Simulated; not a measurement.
All numbers below come from DFT PBE, scalar-relativistic, plane waves, PAW. All cells share a 420 eV cutoff and Γ-centred k meshes spaced at most about 0.3 Å⁻¹ (about 0.25 or finer for metals, 2π included). Spin is collinear.

Each guess is relaxed in cell and atoms at zero pressure, on a coarse mesh first where it starts far from rest and then on a converged one. The steps can't lower the symmetry of the start, but it can rise. Energies are static (0 K, no zero-point motion).

Two unrelaxed guesses for NbVS3:

A. (collinear spin from parallel moments)

```
CELL_PARAMETERS angstrom
4.53088 0.00000 0.00000
0.00000 4.53088 0.00000
0.00000 0.00000 4.53088
ATOMIC_POSITIONS crystal
Nb 0.50000 0.50000 0.50000
V 0.00000 0.00000 0.00000
S 0.00000 0.50000 0.50000
S 0.50000 0.00000 0.50000
S 0.50000 0.50000 0.00000
```

B. (collinear spin from parallel moments)

```
CELL_PARAMETERS angstrom
4.32704 0.00000 0.00000
0.00000 4.46663 0.00000
0.00000 0.00000 4.70224
ATOMIC_POSITIONS crystal
Nb 0.00000 0.00000 0.00000
V 0.50000 0.50000 0.50000
S 0.00000 0.50000 0.50000
S 0.50000 0.50000 0.00000
S 0.50000 0.00000 0.50000
```

Question: Where do they end, and which end is lower?

Answer: A ends lower, by 94 meV/atom. A: Pm-3m at 18.6 Å³/atom → Pm-3m (cubic perovskite type) at 21.7 Å³/atom; B: Pmmm at 18.2 Å³/atom → Pm-3m (cubic perovskite type) at 18.7 Å³/atom. Counting S atoms around Nb and V (those within 1.25 times the shortest such distance or 1.15 times the sum of covalent radii, 1.27 where that leaves under three; the shortest distance is added where it exceeds 1.18 times the sum of covalent radii), the end of A has Nb 6, V 12 from 3.4 Å and the end of B has Nb 12 from 3.2 Å, V 6. End of A. Conventional cell: a = 4.772 Å. Nb has 6 S at 2.39 Å; V has 12 S at 3.37 Å; S is surrounded by 2 Nb at 2.39 Å, 4 V at 3.37 Å and 8 S at 3.37 Å. End of B. Conventional cell: a = 4.540 Å. Around Nb lie 12 S at 3.21 Å; around V lie 6 S at 2.27 Å; S has 2 V at 2.27 Å, 4 Nb at 3.21 Å and 8 S at 3.21 Å.

Ends held by symmetry can be saddle points. Neither end is the lowest form computed: that has space group P4mm (No. 99) and lies 0.51 eV/atom below the better end. No Hubbard U is applied to the 3d shell of V. Another magnetic order may lie lower. Some candidate types were left out of the draw beforehand, so a known form may be missing.
